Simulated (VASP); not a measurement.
Wanted: the native input for a VASP 6.6.1 run.

```yaml
Task: relaxation of cell and atoms
Functional: r2SCAN
Potentials_or_basis: VASP PAW PBE potentials, release 64 (Al, As)
Cutoff: 600 eV
k_mesh: 6 × 6 × 4
Occupations: fermi-dirac, width 0.02 eV
Spin: no spin polarisation
Dipole_correction: no
Further_INCAR_settings: ALGO = Normal; EDIFF = 1e-06; IBRION = 2; EDIFFG = -0.005; NSW = 80; ISIF = 3
```

The system is AlAs.

```
Al As
1.0
     4.25425    0.00000    0.00000
    -2.12713    3.68429    0.00000
     0.00000    0.00000    5.74250
Al As
2 2
Direct
  0.33333 0.66667 0.25000
  0.66667 0.33333 0.75000
  0.66667 0.33333 0.25000
  0.33333 0.66667 0.75000
```

The cell was built by a generator and needn't be a form met in nature.

One way to write it, as run:

POSCAR

```
AlAs
1.0
    4.2542525198      0.0000000000      0.0000000000
   -2.1271262599      3.6842907563      0.0000000000
    0.0000000000      0.0000000000      5.7425018716
Al As
2 2
Direct
    0.3333333333      0.6666666667      0.2500000000
    0.6666666667      0.3333333333      0.7500000000
    0.6666666667      0.3333333333      0.2500000000
    0.3333333333      0.6666666667      0.7500000000
```

INCAR.step1

```
PREC = Accurate
ENCUT = 600
ISMEAR = -1
SIGMA = 0.02
LREAL = F
LASPH = T
NELM = 100
GGA = PE
ALGO = Normal
EDIFF = 1E-4
LWAVE = T
LCHARG = F
```

INCAR.step2

```
PREC = Accurate
ENCUT = 600
EDIFF = 1E-6
ISMEAR = -1
SIGMA = 0.02
LREAL = F
LASPH = T
NELM = 100
ALGO = Normal
ISIF = 3
LWAVE = F
LCHARG = F
METAGGA = R2SCAN
LMIXTAU = T
IBRION = 2
NSW = 80
EDIFFG = -0.005
ISTART = 1
```

KPOINTS

```
Automatic mesh
0
Gamma
  6 6 4
```

Potentials or basis: VASP PAW PBE potentials, release 64 (Al, As).

Launch:

```sh
$ cat potpaw_PBE.64/Al/POTCAR potpaw_PBE.64/As/POTCAR > POTCAR
$ cp INCAR.step1 INCAR
$ mpirun -np 1 vasp_std > vasp.out
$ cp INCAR.step2 INCAR
$ mpirun -np 1 vasp_std > vasp.out
```

Results of the run:

| Item | Value |
| --- | --- |
| Relaxed volume | 21.97 Å³/atom |
| Relaxed cell | a = 4.205 Å, b = 4.205 Å, c = 5.739 Å, α = 90.00°, β = 90.00°, γ = 120.00° |
| Space group after relaxing (to 0.05 Å) | P6_3/mmc (No. 194) |
| Energy gained by relaxing | 4.3 meV/atom |
| Ionic steps | 6 |
| Pressure after relaxing | 0.0 GPa |
| Band gap on the k mesh | none (metal or under the smearing width) |

Caveat: the PAW data sets were made with another functional, which shifts forces and pressure a little.

Wall time 4.4 min on 1 thread of Intel(R) Xeon(R) Platinum 8375C CPU @ 2.90GHz (Ice Lake), on a shared host, peak memory 0.27 GiB.
